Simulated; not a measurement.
**Ru, fcc: geometry optimisation**

Computed with DFT, PBEsol, plane waves (420 eV) with PAW, scalar-relativistic. (PAW data from PBE, frozen cores regenerated.)

k-point mesh 14×14×14, Fermi-Dirac smearing 0.1 eV, no spin polarisation. Cell and atoms relax.

Starting structure:

```
Ru
1.0
     0.00000    1.89243    1.89243
     1.89243    0.00000    1.89243
     1.89243    1.89243    0.00000
Ru
1
Cartesian
  0.0000 0.0000 0.0000
```

**Question.** What cell does the relaxation end in?

**Answer.** Fm-3m with a = 3.770 Å; 13.40 Å³ per atom against 13.55 at the start (-1.2 %).

**Question.** How much energy does the relaxation gain?

**Answer.** 1.9 meV per atom.

Path of the relaxation (the plane waves are chosen anew near the end, which can shift the energy a little):

```csv
step,E − E(final) (meV/atom),V (Å³/atom),P (GPa),max force (eV/Å)
0,1.94,13.555,-3.88,0.000
1,-0.05,13.400,-0.09,0.000
2,-0.05,13.396,0.00,0.000
3,0.00,13.396,0.01,0.000
```

The PBEsol relaxation behind this took 1.4 s of wall time on 2 threads (processor not recorded). The program was a development build.
